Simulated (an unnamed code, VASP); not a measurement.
**SiO2: VASP beside the unnamed code**

```
Si O
1.0
     2.67853    0.00000    0.00000
    -1.33927    2.31968    0.00000
     0.00000    0.00000   27.62406
Si O
1 2
Direct
  0.33333 0.66667 0.32580
  0.66667 0.33333 0.35884
  0.00000 0.00000 0.29277
```

The cell was built by a generator and needn't be a form met in nature.

Alike in both runs: functional PBEsol; k mesh 12 × 12 × 1; occupations gaussian, width 0.02 eV; no spin polarisation.

The unnamed code relaxed the structure, and its values are those at the end. VASP's run is a single point on that final structure, the one shown.

|  | VASP | unnamed code |
| --- | --- | --- |
| version | VASP 6.6.1 | unnamed code |
| potentials or method | VASP PAW PBE potentials, release 64 (Si, O) | scalar-relativistic, plane waves, PAW |
| plane-wave cutoff (eV) | 520 | 420 |
| valence electrons in the cell | 16 | 16 |

VASP gave:

* gap on the k mesh at the Fermi level (eV): 6.82
* least direct gap on the mesh (eV): 7.44
* rms of the force components (eV/Å): 0.016

Task: Which values does the unnamed code return?

Result: gap on the k mesh at the Fermi level (eV): 6.84; least direct gap on the mesh (eV): 7.44; rms of the force components (eV/Å): 0.002.

With one functional, cell and mesh, what is left measures potentials, basis and numerics. The unnamed code warned: «xc_potential_rough_in_thin_density».

Caveats: the PAW data sets were made with another functional, which shifts forces and pressure a little (VASP). Expect the measured gap to be larger: semilocal functionals such as PBEsol lack the derivative discontinuity.
